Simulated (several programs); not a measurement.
**PbF2 (2H monolayer) from semi-empirical methods to plane-wave DFT**

PbF2 (2H monolayer), relaxed with r2SCAN in the unnamed code, was computed with several methods. In-plane lattice: a = 3.698 Å, b = 3.698 Å, γ = 120.0°; thickness between the outer nuclei 2.53 Å. Around Pb lie 6 F at 2.48 Å; around F lie 3 Pb at 2.48 Å and 1 F at 2.53 Å. (Calculated; spin-unpolarised; the phase may be known or hypothetical.)

```cif
data_structure
_symmetry_space_group_name_H-M 'P 1'
_symmetry_Int_Tables_number 1
_cell_length_a 3.6983
_cell_length_b 3.6983
_cell_length_c 28.7927
_cell_angle_alpha 90.000
_cell_angle_beta 90.000
_cell_angle_gamma 120.000
_cell_volume 341.05
loop_
_atom_site_label
_atom_site_type_symbol
_atom_site_fract_x
_atom_site_fract_y
_atom_site_fract_z
_atom_site_occupancy
Pb1 Pb 0.33333 0.66667 0.31258 1
F1 F 0.66667 0.33333 0.35655 1
F2 F 0.66667 0.33333 0.26861 1
```
Periodic in the plane only; c spans the vacuum.

Gaps and times are for a single point on this cell. Times are rough, from shared hosts (AMD EPYC 7R13 Processor; Arm Neoverse V2; NVIDIA H100 80GB HBM3), and each method has its own mesh and cell size. PM6 (MOPAC), PM7 (MOPAC), GFN1-xTB (tblite), GFN2-xTB (tblite) treat a cluster of cells at its zone centre, which samples few k points: where these miss a band edge, the gap comes out too large for that reason alone. Gaps from k meshes are read at a limited set of points (mesh, symmetry points, PBE's band edges), so each method's own least gap may be somewhat smaller. xTB and the PM methods were fitted mostly to molecules, and can miss a solid's gap by electronvolts. Minimal bases can be far off for gaps. Times of the plane-wave ladder aren't listed, since it ran on unlike processors and cards. GLLB-SC's gap includes the derivative discontinuity. d marks a direct gap, i an indirect one (no mark: not told apart).

```tsv
method	kind	gap (eV)	atoms computed	processor time
PM6 (MOPAC)	semi-empirical	8.46	cluster	–
PM7 (MOPAC)	semi-empirical	11.63	cluster	–
GFN1-xTB (tblite)	tight binding	4.03	cluster	–
GFN2-xTB (tblite)	tight binding	4.41	cluster	–
PBE/single zeta (GPAW)	small basis	2.53 i	3	–
light PBE (260 eV and a coarse mesh)	light plane-wave	3.59 i	3	3.4 s
LDA	semilocal	3.44 i	3	–
PBE	semilocal	3.54 i	3	–
PBE+SOC	semilocal	3.28 i	3	–
HSE06	hybrid	4.63 i	3	–
r2SCAN	semilocal	3.88 i	3	–
PBE0	hybrid	5.35 i	3	–
HSE06+SOC	hybrid	4.35 i	3	–
GLLB-SC (GPAW)	model potential	6.04	3	–
r2SCAN0	hybrid	5.60 i	3	–
Hartree-Fock	exact exchange	10.98 i	3	–
```

Against HSE06 (4.63 eV) and with closed or daggered gaps left aside, the nearest gap at the points sampled is that of GFN2-xTB (tblite) (-0.22 eV) and the farthest that of PM7 (MOPAC) (+7.00 eV). HSE06 is only a yardstick of convenience: for gaps this wide it usually falls short of measured ones, so a larger value can be the better one.

Only the rows marked +SOC include spin-orbit coupling.
